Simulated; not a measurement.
Input and output for rocksalt LuSe (100), 1 layer: DFT, PBE, PAW with the program's default frozen-core files, scalar-relativistic.

The slab is cut from a bulk crystal relaxed on PAW files (its atoms may have been relaxed since), whose type needn't be the stable one.

Command: `dft run input.yaml --threads 1 --pin off --max-ram 3584MiB --backend cpu --events-out ev --progress --plain --runs-dir out` It took 8.7 s on 1 thread of Intel(R) Xeon(R) Platinum 8259CL CPU @ 2.50GHz (Skylake/Cascade Lake), with other jobs on the host, peak memory 0.46 GiB.

```yaml
crystal:
  lattice:
    - [3.9876039836, 0.0, 0.0]
    - [0.0, 3.9876039836, 0.0]
    - [0.0, 0.0, 16.0]
  atoms:
    - { symbol: Lu, position: [0.25, 0.25, 0.5] }
    - { symbol: Se, position: [0.75, 0.75, 0.5] }
kpoints:
  mp_grid: { grid: [7, 7, 1] }
scf:
  occupations: { method: fermi_dirac, width: 0.02 }
hamiltonian:
  xc: pbe
  pseudopotentials: { kind: paw }
output:
  forces: true
  stress: true
  eigenvalues: true
  populations: true
efield:
  axis: 3
  amplitude: 0
  dipole_correction: true
```

Output:

```
Lu: projections on atomic orbitals take those of the free atom [Kr 4d10] 4f14 5s2 5p6 5d1 6s2, of charge +0.00 (hamiltonian.pseudopotentials.projection_atoms); the dataset's partial waves leave at most 5.1e-5 of an orbital's norm unspanned inside its sphere
Engine: dft
Pseudopotentials: kind: paw
Pseudopotential: Lu, paw, valence charge 25, recommended cutoff 420 eV (normal), Lu.paw
Pseudopotential: Se, paw, valence charge 16, recommended cutoff 420 eV (normal), Se.paw
Functional definition: PBE
  parameter kappa = 0.804
  parameter beta = 0.06672455060314922
  exchange = pbe_x(kappa = kappa, mu = beta*pi^2/3)
  correlation = pbe_c(beta = beta)
Crystal: 2 atoms, lattice volume = 254.416 Å³
Basis set: ecut = 420 eV, 4981 PW (Γ), exchange–correlation on 54×54×216 points (8 copies of the dense FFT grid, shifted against one another)
Bands: 25, of which v1, the nominal top of the filled ones, is band 21 counted from 1 (20 counted from 0)
Symmetry: 8 space group operations
k-points: 10 of 49
Non-local potential: Lu, projectors of the file, l = 0: 3, l = 1: 2, l = 2: 2, l = 3: 3
Non-local potential: Se, projectors of the file, l = 0: 2, l = 1: 2, l = 2: 3, l = 3: 1
PAW form: soft (Blöchl's): semilocal exchange-correlation on the pseudo side does not see the compensation charge
PAW one-centre angular grid: Lu, 590 points (default); XC on 64 Gauss nodes
PAW one-centre angular grid: Se, 590 points (default); XC on 64 Gauss nodes
Initial density: superposition of atomic densities (neutral atoms: chi_scale 0, normalization atom), corrected by the library's trained network
Initial wavefunctions: pseudopotential atomic-orbital guess
Functional: x = pbe(κ = 0.804, μ = 0.2195149727645171), c = pbe(β = 0.06672455060314922)
SCF iter   1: F=—  HF=-20203.121265 eV  |F-HF|=—  |Δ(HF+E_count)|=         —  Δρ=3.16e-3  dr2=5.01e-2  ethr=1.77e-3  p=0.000 e·Å  D=1.13e-13 V/Å  ΔV_dip=-0.00 eV  dr2_dipole=7.34e-14  V_vac-E_F(+/−)=3.19/3.19 eV  ⟨swp⟩=6.7  Hψ=1257  notcnv=0
efield: sawtooth ramp at fractional position 0.9500 (placed from the atoms, in the widest stretch of the axis that holds none; the zero of the levels goes with the place), width 0.1000; the density the first Hamiltonian is built on has a dipole p = 0.000 e·Å; the dipole correction subtracts the counter field D = 1.13e-13 V/Å, which shifts the + side's vacuum level by -0.00 eV against the − side's; the planar-averaged density in the ramp window peaks in size at 3.6e-5 e/Å³
preconditioner: auto → LDOS  [insulator: Δε(μ)=0.124 eV  Ē_g=8.042 eV  σ=0.020 eV  W_gap=0.80  n_scr=38 (ndim 8)  ℏωp=11.2 eV  f_vac=0.720  D(μ)=2.63/eV (n_scr^D=6)  ε∞_Penn≈2.9  β→1.0]
SCF iter   2: F=—  HF=-20203.109752 eV  |F-HF|=—  |Δ(HF+E_count)|=   1.15e-2  Δρ=1.46e-3  dr2=8.05e-3  ethr=1.22e-4  p=-0.000 e·Å  D=-1.38e-7 V/Å  ΔV_dip=0.00 eV  dr2_dipole=3.89e-13  V_vac-E_F(+/−)=3.37/3.37 eV  ⟨swp⟩=3.6  Hψ=628  notcnv=0
SCF iter   3: F=—  HF=-20203.110202 eV  |F-HF|=—  |Δ(HF+E_count)|=   4.50e-4  Δρ=8.71e-4  dr2=4.72e-3  ethr=1.96e-5  p=-0.000 e·Å  D=-2.24e-8 V/Å  ΔV_dip=0.00 eV  dr2_dipole=9.89e-13  V_vac-E_F(+/−)=3.33/3.33 eV  ⟨swp⟩=3.0  Hψ=450  notcnv=0
SCF iter   4: F=—  HF=-20203.110035 eV  |F-HF|=—  |Δ(HF+E_count)|=   1.66e-4  Δρ=4.23e-4  dr2=4.84e-4  ethr=1.15e-5  p=0.000 e·Å  D=1.66e-7 V/Å  ΔV_dip=-0.00 eV  dr2_dipole=5.86e-13  V_vac-E_F(+/−)=3.38/3.38 eV  ⟨swp⟩=2.0  Hψ=398  notcnv=0
SCF iter   5: F=—  HF=-20203.109966 eV  |F-HF|=—  |Δ(HF+E_count)|=   6.94e-5  Δρ=3.41e-4  dr2=2.56e-4  ethr=1.18e-6  p=0.000 e·Å  D=1.35e-7 V/Å  ΔV_dip=-0.00 eV  dr2_dipole=4.57e-13  V_vac-E_F(+/−)=3.39/3.39 eV  ⟨swp⟩=3.0  Hψ=521  notcnv=0
SCF iter   6: F=—  HF=-20203.109924 eV  |F-HF|=—  |Δ(HF+E_count)|=   4.18e-5  Δρ=1.84e-4  dr2=1.34e-4  ethr=6.24e-7  p=0.000 e·Å  D=8.28e-8 V/Å  ΔV_dip=-0.00 eV  dr2_dipole=1.34e-13  V_vac-E_F(+/−)=3.40/3.40 eV  ⟨swp⟩=2.0  Hψ=480  notcnv=0
SCF iter   7: F=—  HF=-20203.109923 eV  |F-HF|=—  |Δ(HF+E_count)|=   1.40e-6  Δρ=4.53e-5  dr2=1.26e-5  ethr=3.27e-7  p=0.000 e·Å  D=2.16e-8 V/Å  ΔV_dip=-0.00 eV  dr2_dipole=2.63e-14  V_vac-E_F(+/−)=3.39/3.39 eV  ⟨swp⟩=1.8  Hψ=279  notcnv=0
SCF iter   8: F=—  HF=-20203.110012 eV  |F-HF|=—  |Δ(HF+E_count)|=   8.89e-5  Δρ=1.97e-5  dr2=2.12e-6  ethr=3.07e-8  p=-0.000 e·Å  D=-4.18e-9 V/Å  ΔV_dip=0.00 eV  dr2_dipole=4.96e-14  V_vac-E_F(+/−)=3.39/3.39 eV  ⟨swp⟩=2.0  Hψ=449  notcnv=0
SCF iter   9: F=—  HF=-20203.110012 eV  |F-HF|=—  |Δ(HF+E_count)|=   1.98e-8  Δρ=1.17e-5  dr2=7.62e-7  ethr=5.16e-9  p=-0.000 e·Å  D=-3.11e-9 V/Å  ΔV_dip=0.00 eV  dr2_dipole=3.19e-14  V_vac-E_F(+/−)=3.39/3.39 eV  ⟨swp⟩=2.0  Hψ=456  notcnv=0
SCF iter  10: F=-20203.110012 eV  HF=-20203.110012 eV  |F-HF|=1.47e-8  |Δ(HF+E_count)|=   1.97e-9  Δρ=4.34e-6  dr2=7.87e-8  ethr=2.44e-10  p=-0.000 e·Å  D=-1.04e-9 V/Å  ΔV_dip=0.00 eV  dr2_dipole=4.21e-14  V_vac-E_F(+/−)=3.39/3.39 eV  ⟨swp⟩=6.1  Hψ=1599  notcnv=0
SCF 1 converged in 10 iterations: F = -20203.110012 eV  dr2 = 7.87e-8
  greatest PAW one-centre occupation: 1.000 electrons in one spin orbital (limit 2), on the Se atom at site 1 (counted from 0), in its partial waves of l = 2
SCF converged after 10 iterations
Free energy (F): -20203.110012 eV
Harris-Foulkes:  -20203.110012 eV  (|F-HF|=1.47e-8)
Internal energy: -20203.103471 eV  (E = F + TS)
E sigma→0 (E₀):  -20203.106741 eV
Entropy (-TS):   -0.006540 eV (-3.270 meV/atom)
Fermi energy:    0.082773 eV
Dipole field:    D = 0.000000 V/Å  (p = 0.000000 e·Å, saw-weighted, corrected)
Work function:   Φ+ = 3.3897 eV   Φ− = 3.3897 eV
Levels:          The Fermi level and band energies are counted from a zero that moves with the ramp; work functions are not
--- Per-component energies (eV) ---
  E_band       = -923.676483
  E_kinetic    = 533.437386
  E_local      = -28997.307837  (includes V_loc(G=0)·N_el)
  E_nonlocal   = -19.150714
  E_hartree    = 13670.069875
  E_xc         = -320.772034
  E_vxc        = -354.241849  (∫ρ·V_xc dr)
  E_paw        = -9284.759767  (= ΣΔE_a)
  E_vpaw       = 573.453541  (= ΣTr[D̂ρ^β])
  E_aug_tail   = -0.000553  (compensation charges beyond the density's cutoff)
  E_efield     = 0.000000  (sawtooth field / dipole correction)
  E_vefield    = 0.000000  (∫n·V_field dr)
  E_ewald      = 4215.380175
  E_smearing   = -0.006540  (= −TS)
  E_closure    = -0.000000  (closes the sum)
  Σ components = -20203.110012   (vs F -20203.110012, Δ=0.00e0)
--- Forces (eV/Å), atoms counted from 1 ---
  atom   1  Lu     0.00000000     0.00000000    -0.00000031
  atom   2  Se    -0.00000000     0.00000000    -0.00000011
  max |Σ_I F_I| component: 4.27e-7 eV/Å
--- Stress (GPa, compression-positive) ---
       -1.248413       0.000000      -0.000000
        0.000000      -1.248413       0.000000
       -0.000000       0.000000      -0.000349
  P = ⅓ Tr σ = -0.8324 GPa (-8.324 kbar)
--- Band table (eV; the first three rows and the last of 10) ---
  k-point 0: bands = ["-58.0371", "-48.6474", "-48.6353", "-48.6251", "-48.6251", "-48.6241", "-28.8014", "-28.6317", "-28.6317", "-14.4180", "-6.8097", "-6.8010", "-6.8010", "-6.7574", "-6.7527", "-6.7234", "-6.7234", "-3.8241", "-2.9660", "-2.9660", "-1.2247", "-0.7602", "1.2357", "1.5965", "1.7415"]
  k-point 1: bands = ["-58.0369", "-48.6475", "-48.6352", "-48.6251", "-48.6251", "-48.6241", "-28.8004", "-28.6466", "-28.6293", "-14.3096", "-6.8064", "-6.8002", "-6.7962", "-6.7561", "-6.7535", "-6.7274", "-6.7175", "-4.0075", "-3.8187", "-3.3465", "-0.7457", "-0.2770", "1.6536", "1.8081", "1.9709"]
  k-point 2: bands = ["-58.0363", "-48.6476", "-48.6351", "-48.6252", "-48.6251", "-48.6241", "-28.7981", "-28.6800", "-28.6240", "-14.0484", "-6.7990", "-6.7952", "-6.7868", "-6.7554", "-6.7531", "-6.7323", "-6.6991", "-5.3913", "-3.9859", "-3.8107", "-0.0812", "0.6363", "1.6111", "1.9683", "2.7035"]
  k-point 9: bands = ["-58.0348", "-48.6472", "-48.6348", "-48.6252", "-48.6252", "-48.6240", "-28.7918", "-28.6887", "-28.6879", "-13.9180", "-6.8154", "-6.8129", "-6.7867", "-6.7761", "-6.7440", "-6.6879", "-6.6848", "-4.8532", "-4.5899", "-2.9652", "0.1676", "0.3839", "0.4986", "2.0850", "3.3307"]
--- Löwdin populations: 2 sites ---
  site symbol       q [e]
     0     Lu     24.5505
     1     Se     16.3895
  spilling = 0.001463 (of n_electrons = 41.000000)
```

populations.tsv:

```
# site	symbol	l	j	q
# orbitals = lowdin
# n_electrons = 41.000000
# spilling = 0.001463
# projection_atom_Lu: [Kr 4d10] 4f14 5s2 5p6 5d1 6s2
0	Lu	0_5S	-	1.993191
0	Lu	0_6S	-	0.780107
0	Lu	1_5P	-	5.994482
0	Lu	2_5D	-	1.785595
0	Lu	3_4F	-	13.997143
1	Se	0_4S	-	1.709793
1	Se	1_4P	-	4.679814
1	Se	2_3D	-	9.999879
```

Next run (vacuum of 9 Å), as changes to the input before:

```diff
-    - [0.0, 0.0, 16.0]
+    - [0.0, 0.0, 9.0]
   atoms:
   eigenvalues: true
-  populations: true
 efield:
```

Command: `dft run input.yaml --threads 1 --pin off --max-ram 3584MiB --backend cpu --events-out ev --progress --plain --runs-dir out` It took 4.3 s on 1 thread of Intel(R) Xeon(R) Platinum 8259CL CPU @ 2.50GHz (Skylake/Cascade Lake), on a shared host, peak memory 0.38 GiB.

Results part of the output:

```
WARN: efield: at this solve's end the planar-averaged density reaches 1.97e-3 e/Å³ inside the ramp window [0.8389, 0.1611] (bound 1e-5 e/Å³); the window's nearer edge stands 3.05 Å from this solve's nearest atom along the axis. Its work functions, free energy, forces, stress, dipole, levels and responses can be off, and this figure does not tell by how much. The cell may have no vacuum along `efield.axis`. A short vacuum, a low `basis.ecutwfc` or `basis.ecutrho_ratio` and negative occupations (`scf.occupations.method`) can put density there. See the manual's quickstart, § The vacuum guard
SCF 1 converged in 9 iterations: F = -20203.132928 eV  dr2 = 5.21e-8
  greatest PAW one-centre occupation: 1.000 electrons in one spin orbital (limit 2), on the Se atom at site 1 (counted from 0), in its partial waves of l = 2
SCF converged after 9 iterations
Free energy (F): -20203.132928 eV
Harris-Foulkes:  -20203.132928 eV  (|F-HF|=1.27e-8)
Internal energy: -20203.126669 eV  (E = F + TS)
E sigma→0 (E₀):  -20203.129798 eV
Entropy (-TS):   -0.006259 eV (-3.130 meV/atom)
Fermi energy:    2.708533 eV
Dipole field:    D = -0.000000 V/Å  (p = -0.000000 e·Å, saw-weighted, corrected)
Work function:   Φ+ = 3.4517 eV (in doubt: plateau slope 3.5e-1 eV/Å)   Φ− = 3.4738 eV (in doubt: plateau slope 2.8e-1 eV/Å)
Levels:          The Fermi level and band energies are counted from a zero that moves with the ramp; work functions are not
Vacuum region:   at the solve's end the planar-averaged density reaches 1.97e-3 e/Å³ inside the ramp window [0.8389, 0.1611] (bound 1e-5 e/Å³)
--- Per-component energies (eV) ---
  E_band       = -816.000702
  E_kinetic    = 533.263002
  E_local      = -17945.920311  (includes V_loc(G=0)·N_el)
  E_nonlocal   = -19.178916
  E_hartree    = 8198.226236
  E_xc         = -320.702479
  E_vxc        = -354.149275  (∫ρ·V_xc dr)
  E_paw        = -9284.735117  (= ΣΔE_a)
  E_vpaw       = 573.510432  (= ΣTr[D̂ρ^β])
  E_aug_tail   = -0.000556  (compensation charges beyond the density's cutoff)
  E_efield     = 0.000000  (sawtooth field / dipole correction)
  E_vefield    = 0.000000  (∫n·V_field dr)
  E_ewald      = -1364.078528
  E_smearing   = -0.006259  (= −TS)
  E_closure    = 0.000000  (closes the sum)
  Σ components = -20203.132928   (vs F -20203.132928, Δ=0.00e0)
--- Forces (eV/Å), atoms counted from 1 ---
  atom   1  Lu     0.00000000    -0.00000000     0.00000009
  atom   2  Se     0.00000000    -0.00000000     0.00000005
  max |Σ_I F_I| component: 1.39e-7 eV/Å
--- Stress (GPa, compression-positive) ---
       -2.249114       0.000000       0.000000
        0.000000      -2.249114       0.000000
        0.000000       0.000000      -0.199422
  P = ⅓ Tr σ = -1.5659 GPa (-15.659 kbar)
--- Band table (eV; the first three rows and the last of 10) ---
  k-point 0: bands = ["-55.4209", "-46.0113", "-45.9992", "-45.9874", "-45.9874", "-45.9858", "-26.1830", "-26.0146", "-26.0146", "-11.7813", "-4.1920", "-4.1836", "-4.1836", "-4.1404", "-4.1355", "-4.1068", "-4.1068", "-1.1713", "-0.3318", "-0.3318", "1.4039", "1.8606", "3.8596", "4.2088", "4.3738"]
  k-point 1: bands = ["-55.4206", "-46.0113", "-45.9991", "-45.9874", "-45.9874", "-45.9858", "-26.1820", "-26.0296", "-26.0123", "-11.6728", "-4.1887", "-4.1827", "-4.1788", "-4.1392", "-4.1364", "-4.1108", "-4.1010", "-1.3738", "-1.1670", "-0.7133", "1.8816", "2.3402", "4.3179", "4.4401", "4.5960"]
  k-point 2: bands = ["-55.4201", "-46.0114", "-45.9990", "-45.9874", "-45.9874", "-45.9859", "-26.1797", "-26.0629", "-26.0070", "-11.4115", "-4.1814", "-4.1774", "-4.1693", "-4.1382", "-4.1361", "-4.1155", "-4.0827", "-2.7582", "-1.3537", "-1.1612", "2.5421", "3.2605", "4.3012", "4.5993", "5.5685"]
  k-point 9: bands = ["-55.4185", "-46.0111", "-45.9987", "-45.9875", "-45.9875", "-45.9858", "-26.1734", "-26.0715", "-26.0708", "-11.2810", "-4.1978", "-4.1953", "-4.1691", "-4.1587", "-4.1271", "-4.0717", "-4.0686", "-2.2191", "-1.9555", "-0.3179", "2.8086", "3.0261", "3.1407", "4.7097", "5.9529"]
```

Next run (field of 0.5 V/Å along the normal), as changes to the input before:

```diff
-    - [0.0, 0.0, 9.0]
+    - [0.0, 0.0, 16.0]
   atoms:
   axis: 3
-  amplitude: 0
+  amplitude: 0.5
   dipole_correction: true
```

Results part of the output:

```
WARN: efield: at this solve's end the planar-averaged density reaches 2.46e-5 e/Å³ inside the ramp window [0.8875, 0.1125] (bound 1e-5 e/Å³); the window's nearer edge stands 6.20 Å from this solve's nearest atom along the axis. Its free energy, forces, stress, dipole, levels and responses can be off, and this figure does not tell by how much. A short vacuum, a low `basis.ecutwfc` or `basis.ecutrho_ratio` and negative occupations (`scf.occupations.method`) can put density there. See the manual's quickstart, § The vacuum guard
SCF 1 converged in 11 iterations: F = -20203.162024 eV  dr2 = 6.83e-8
  greatest PAW one-centre occupation: 1.000 electrons in one spin orbital (limit 2), on the Se atom at site 1 (counted from 0), in its partial waves of l = 2
SCF converged after 11 iterations
Free energy (F): -20203.162024 eV
Harris-Foulkes:  -20203.162024 eV  (|F-HF|=3.59e-8)
Internal energy: -20203.155567 eV  (E = F + TS)
E sigma→0 (E₀):  -20203.158795 eV
Entropy (-TS):   -0.006458 eV (-3.229 meV/atom)
Fermi energy:    0.016374 eV
Dipole field:    D = 0.149437 V/Å  (p = 0.210106 e·Å, saw-weighted, corrected)
Work function:   not extracted (applied field tilts the vacuum); planar V_es + V_field profile in the machine report
Levels:          The Fermi level and band energies are counted from a zero that moves with the ramp; work functions are not
Vacuum region:   at the solve's end the planar-averaged density reaches 2.46e-5 e/Å³ inside the ramp window [0.8875, 0.1125] (bound 1e-5 e/Å³)
--- Per-component energies (eV) ---
  E_band       = -926.449117
  E_kinetic    = 533.365377
  E_local      = -28994.429293  (includes V_loc(G=0)·N_el)
  E_nonlocal   = -19.161968
  E_hartree    = 13667.268766
  E_xc         = -320.736574
  E_vxc        = -354.195338  (∫ρ·V_xc dr)
  E_paw        = -9284.752142  (= ΣΔE_a)
  E_vpaw       = 573.489174  (= ΣTr[D̂ρ^β])
  E_aug_tail   = -0.000553  (compensation charges beyond the density's cutoff)
  E_efield     = -0.089354  (sawtooth field / dipole correction)
  E_vefield    = -0.073656  (∫n·V_field dr)
  E_ewald      = 4215.380175
  E_smearing   = -0.006458  (= −TS)
  E_closure    = 0.000000  (closes the sum)
  Σ components = -20203.162024   (vs F -20203.162024, Δ=0.00e0)
--- Forces (eV/Å), atoms counted from 1 ---
  atom   1  Lu     0.00000000     0.00000000    -0.01197024
  atom   2  Se     0.00000000     0.00000000     0.01216089
  max |Σ_I F_I| component: 1.91e-4 eV/Å
--- Stress (GPa, compression-positive) ---
       -1.230220       0.000000       0.000000
        0.000000      -1.230220       0.000000
       -0.000000       0.000000       0.000364
  P = ⅓ Tr σ = -0.8200 GPa (-8.200 kbar)
--- Band table (eV; the first three rows and the last of 10) ---
  k-point 0: bands = ["-58.1109", "-48.7089", "-48.6967", "-48.6858", "-48.6858", "-48.6845", "-28.8749", "-28.7045", "-28.7045", "-14.4794", "-6.8828", "-6.8741", "-6.8741", "-6.8305", "-6.8258", "-6.7966", "-6.7966", "-3.8800", "-3.0286", "-3.0286", "-1.2905", "-0.8238", "1.1672", "1.4568", "1.6767"]
  k-point 1: bands = ["-58.1106", "-48.7089", "-48.6966", "-48.6858", "-48.6858", "-48.6845", "-28.8739", "-28.7194", "-28.7021", "-14.3710", "-6.8795", "-6.8732", "-6.8693", "-6.8293", "-6.8266", "-6.8006", "-6.7907", "-4.0706", "-3.8744", "-3.4097", "-0.8104", "-0.3459", "1.5573", "1.7431", "1.8807"]
  k-point 2: bands = ["-58.1101", "-48.7090", "-48.6965", "-48.6859", "-48.6858", "-48.6846", "-28.8716", "-28.7528", "-28.6968", "-14.1097", "-6.8721", "-6.8681", "-6.8599", "-6.8284", "-6.8262", "-6.8053", "-6.7723", "-5.4546", "-4.0496", "-3.8668", "-0.1482", "0.5665", "1.5442", "1.9028", "2.3579"]
  k-point 9: bands = ["-58.1085", "-48.7086", "-48.6962", "-48.6859", "-48.6859", "-48.6845", "-28.8653", "-28.7614", "-28.7606", "-13.9793", "-6.8884", "-6.8859", "-6.8598", "-6.8491", "-6.8171", "-6.7612", "-6.7581", "-4.9158", "-4.6524", "-3.0214", "0.1064", "0.3208", "0.4432", "2.0167", "3.2610"]
```

Spin–orbit coupling is left out, which matters for the heavy atoms. The cell is 1×1, so reconstructions are forbidden, and in slabs of four or five layers the relaxations can be far larger than at a real surface. The program warned of electron density in the middle of the vacuum in some runs, so work functions there carry some error.
